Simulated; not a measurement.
## Structure optimisation: rhodium, hcp

The calculation used an electronic-structure code, DFT, BLYP, plane waves (420 eV) with PAW, scalar-relativistic. The PAW files were generated under PBE, with cores re-solved for the functional.

k-point mesh 13×13×7, Fermi-Dirac smearing 0.1 eV, no spin polarisation. Cell and atoms relax.

Starting structure:

```
Rh
1.0
     2.68919    0.00000    0.00000
    -1.34460    2.32891    0.00000
     0.00000    0.00000    4.39145
Rh
2
Direct
  0.33333 0.66667 0.25000
  0.66667 0.33333 0.75000
```

The pressure at the start is 21.0 GPa. By how much does the volume change?

From 13.75 to 14.91 Å³ per atom, 8.5 %. The final cell has a = 2.777 Å, c = 4.466 Å (c/a = 1.608).

How much energy does the relaxation gain?

71.3 meV per atom.

Run time: the BLYP relaxation behind this (2 atoms in its input) took 7.9 s of wall time on 2 threads of Arm Neoverse V2. The host was shared, and the program was a development build.
